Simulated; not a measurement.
A 12-atom cell of Sn3GeO8 built on the rutile structure (relaxed group Cmmm) was relaxed with 3 functionals in a PAW code, cell and atoms free, the symmetry of the start kept (meshes: PBE 6×6×4, r2SCAN 6×6×4, PBEsol 6×6×4). The structure was generated, not taken from experiment, and needn't be the ground state; spin polarisation is off.

The PBEsol result:
```cif
data_structure
_symmetry_space_group_name_H-M 'Cmmm'
_symmetry_Int_Tables_number 65
_cell_length_a 6.6103
_cell_length_b 6.6368
_cell_length_c 6.2683
_cell_angle_alpha 90.000
_cell_angle_beta 90.000
_cell_angle_gamma 90.000
_cell_volume 275.00
loop_
_atom_site_label
_atom_site_type_symbol
_atom_site_symmetry_multiplicity
_atom_site_Wyckoff_symbol
_atom_site_fract_x
_atom_site_fract_y
_atom_site_fract_z
_atom_site_occupancy
Ge1 Ge 2 b 0.50000 0.00000 0.00000 1
Sn1 Sn 4 k 0.00000 0.00000 0.75665 1
O1 O 4 g 0.20814 0.00000 0.00000 1
O2 O 8 n 0.50000 0.81243 0.76616 1
Sn2 Sn 2 c 0.50000 0.00000 0.50000 1
O3 O 4 h 0.19253 0.00000 0.50000 1
```

The symmetry is Cmmm (No. 65, orthorhombic); a = 6.610 Å, b = 6.637 Å, c = 6.268 Å in the conventional setting, 11.46 Å³ an atom. Ge is surrounded by 6 O at 1.92–1.93 Å; Sn is surrounded by 6 O at 2.05–2.07 Å; O is surrounded by 1 Ge at 1.93 Å and 2 Sn at 2.05 Å; O is surrounded by 1 Ge at 1.92 Å and 2 Sn at 2.07–2.08 Å; Sn is surrounded by 6 O at 2.03–2.08 Å; O is surrounded by 3 Sn at 2.03–2.05 Å.

Q: Order the functionals by the relaxed volume, smallest first.
A. r2SCAN
B. PBE
C. PBEsol

A: A (11.36 Å³/atom), C (11.46 Å³/atom), B (11.84 Å³/atom).

Q: What lattice does r2SCAN give?

A: a = 6.592 Å, b = 6.621 Å, c = 6.244 Å; the volume differs by -0.9 % from PBEsol's. Ge has 6 O at 1.92 Å; Sn has 6 O at 2.05–2.07 Å; O has 1 Ge at 1.92 Å and 2 Sn at 2.05 Å (further sites aren't listed).

Q: What lattice does PBE give?

A: a = 6.691 Å, b = 6.720 Å, c = 6.319 Å; the volume differs by +3.3 % from PBEsol's. Ge has 6 O at 1.94–1.96 Å; Sn has 6 O at 2.07–2.10 Å; O has 1 Ge at 1.96 Å and 2 Sn at 2.07 Å (further sites aren't listed).

Q: Held at the r2SCAN cell, what mean stress does PBE find, and does its sign point to its own minimum?

A: Yes. PBE +8.43 GPa, and its relaxed volume is +4.3 % from r2SCAN's. Compression counts positive, so a positive stress asks for a larger cell.

Wall times with 12 atoms in the input: PBE band structure, 14 s; r2SCAN relaxation, 18 s; PBE relaxation, 18 s; PBEsol relaxation, 22 s. They ran on one NVIDIA H100 GPU, with 2 threads of AMD EPYC 7R13 (Zen 3). This isn't a like-for-like benchmark. The hosts were shared, so the times are rough. The program was a development build.
